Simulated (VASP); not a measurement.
# BaTe: G0W0 on LDA

BaTe, Fm-3m (no. 225), 2 atoms in the cell. LDA, GW; PAW potentials Ba_sv_GW, Te_GW (LDA set).

GW scheme: G0W0; Iterations: 1; Orbital cutoff (eV): 250; Response cutoff (eV): 200; Empty bands, in units of the plane waves under the response cutoff: 0.8; Frequency points: 144.

## Input

INCAR.step1:
```
PREC = Accurate
ENCUT = 250
ISMEAR = 0
SIGMA = 0.05
LASPH = T
LREAL = F
GGA = CA
ALGO = Normal
EDIFF = 1E-8
NELM = 150
LWAVE = T
LCHARG = F
```

INCAR.step2, as INCAR.step1 but for:
```
- ALGO = Normal
- NELM = 150
+ ALGO = Exact
+ NELM = 1
+ ISTART = 1
+ NBANDS = 412
+ LOPTICS = T
```

INCAR.step3:
```
PREC = Accurate
ENCUT = 250
ISMEAR = 0
SIGMA = 0.05
LASPH = T
LREAL = F
GGA = CA
ALGO = EVGW0
NBANDS = 412
NBANDSGW = 12
ENCUTGW = 200
NOMEGA = 144
PRECFOCK = Low
ISTART = 1
LWAVE = F
LCHARG = F
NELMGW = 1
OMEGAMAX = 30
```

KPOINTS:
```
Automatic mesh
0
Gamma
  4 4 4
  0 0 0
```

POSCAR:
```
BaTe
1.0
    0.0000000000      3.4100000000      3.4100000000
    3.4100000000      0.0000000000      3.4100000000
    3.4100000000      3.4100000000      0.0000000000
Ba Te
1 1
Direct
    0.0000000000      0.0000000000      0.0000000000
    0.5000000000      0.5000000000      0.5000000000
```

Commands (each step's output is kept before the next begins):
```
cat potpaw_LDA.64/Ba_sv_GW/POTCAR potpaw_LDA.64/Te_GW/POTCAR > POTCAR
cp INCAR.step1 INCAR
mpirun -np 4 vasp_std > vasp.out
cp INCAR.step2 INCAR
mpirun -np 4 vasp_std > vasp.out
cp INCAR.step3 INCAR
mpirun -np 4 vasp_std > vasp.out
```

## Result

- Quasiparticle gap on the mesh (eV): 2.30
- Gap of the starting point on the mesh (eV): 1.29
- Quasiparticle gap at the zone centre (eV): 3.98
- Starting gap at the zone centre (eV): 2.84
- Correction of the gap between the band edges on the mesh (eV): 1.01
- Shift of the valence top (eV): -0.66
- Shift of the conduction bottom (eV): 0.35
- Z of the valence top at the zone centre: 0.76

Levels near the gap:

| k point | band | start (eV) | quasiparticle (eV) |
|---|---|---|---|
| 0 0 0 | 5 | -5.85 | -6.65 |
| 0 0 0 | 6 | 3.86 | 3.21 |
| 0 0 0 | 7 | 3.86 | 3.21 |
| 0 0 0 | 8 | 3.86 | 3.21 |
| 0 0 0 | 9 | 6.70 | 7.19 |
| 0 0 0 | 10 | 6.70 | 7.19 |
| 0 0 0 | 11 | 6.70 | 7.19 |
| 0 0 0 | 12 | 6.95 | 7.48 |
| 0.5 0.5 0 | 5 | -5.62 | -6.40 |
| 0.5 0.5 0 | 6 | 2.79 | 2.04 |
| 0.5 0.5 0 | 7 | 3.52 | 2.83 |
| 0.5 0.5 0 | 8 | 3.52 | 2.83 |
| 0.5 0.5 0 | 9 | 5.15 | 5.51 |
| 0.5 0.5 0 | 10 | 8.47 | 9.10 |
| 0.5 0.5 0 | 11 | 8.77 | 9.37 |
| 0.5 0.5 0 | 12 | 9.85 | 10.59 |

Limits: spin-orbit coupling is left out, which can change the gap by several tenths of an eV or more with Te.

VASP 6.6.1 took 240 s on 4 cores (Intel Xeon Platinum 8259CL @ 2.50GHz (Skylake/Cascade Lake)), a shared host.
